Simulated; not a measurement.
## Two states of GdIr₂

```
CELL_PARAMETERS angstrom
0.00000 3.90286 3.90286
3.90286 0.00000 3.90286
3.90286 3.90286 0.00000
ATOMIC_POSITIONS crystal
Gd 0.00000 0.00000 0.00000
Gd 0.25000 0.25000 0.25000
Ir 0.62500 0.62500 0.62500
Ir 0.12500 0.62500 0.62500
Ir 0.62500 0.62500 0.12500
Ir 0.62500 0.12500 0.62500
```

Level: PBE; 420 eV; 5×5×5 Γ-centred mesh; fermi-dirac occupations (width 0.1 eV); the program, fixed geometry.

State A: Gd1 up, Gd2 down (collinear spin). State B: Gd1 up, Gd2 up (collinear spin).

Problem. Which state is lower, and how do they differ?

Solution. State B is lower by 2.7 meV an atom at zero smearing. So small a gap isn't resolved on this mesh where a state is a metal.

```json
{"state": "A", "free energy (meV/atom)": "2.8", "largest moment in a small sphere (μB)": "6.95", "net moment (μB/cell)": "0.00", "gap on mesh (eV)": "metal", "pressure (GPa)": "-12.2", "largest force (eV/Å)": "0.00"}
{"state": "B", "free energy (meV/atom)": "0.0", "largest moment in a small sphere (μB)": "6.99", "net moment (μB/cell)": "13.98", "gap on mesh (eV)": "metal", "pressure (GPa)": "-12.2", "largest force (eV/Å)": "0.00"}
```

Origin: a known structure type with other elements, at an estimated volume, so it need not be a known compound. Caveats: atoms or cell far from equilibrium; f shells without a U or exact exchange are poorly placed.

Of two timed runs behind this (inputs of 6 atoms), the shorter took 55 s of wall time and the longer 69 s, on one thread (processor not recorded). The program was a development build.
